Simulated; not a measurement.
# Relaxing TiNi

Method: DFT PBE, scalar-relativistic, plane waves, PAW. Cutoff 420 eV, Γ-centred k mesh, Gaussian smearing, no spin polarisation in the final step.

TiNi was placed on the tungsten carbide structure type (P-6m2, No. 187), with Ti in place of W, Ni in place of C, at a guessed volume.

```
Ti Ni
1.0
     3.12698    0.00000    0.00000
    -1.56349    2.70804    0.00000
     0.00000    0.00000    3.04989
Ti Ni
1 1
Direct
  0.00000 0.00000 0.00000
  0.66667 0.33333 0.50000
```

Cell and atoms relax at zero pressure; the relaxation can't lower the symmetry of the start. After a coarse first stage the cell is made exact in the group found at 0.06 Å.

Energies over the elements count from the elements' standard structures at the same level, with no empirical corrections.

Which crystal results?

It keeps P-6m2 (No. 187). The result has the tungsten carbide structure. Conventional cell: a = 3.300 Å, c = 3.186 Å. Around Ti lie 6 Ni at 2.48 Å; Ni is coordinated by 6 Ti at 2.48 Å.

```
Ti Ni
1.0
     3.29976    0.00000    0.00000
    -1.64988    2.85768    0.00000
     0.00000    0.00000    3.18617
Ti Ni
1 1
Cartesian
  0.0000 0.0000 0.0000
  1.6499 0.9526 1.5931
```

What are its volume, energy, density and gap?

The volume per atom is 15.02 Å³, the density is 5.89 g/cm³ and the energy over the elements is -0.07 eV/atom. The gap on the 21×21×18 mesh is 0 eV (a metal).

The final run used a 21×21×18 mesh on its 2-atom cell and 0.10 eV smearing. The k mesh leaves about 4 meV/atom of noise in metals. A structure relaxed within its symmetry needn't be a true minimum. The steps took roughly 80 core-seconds in all.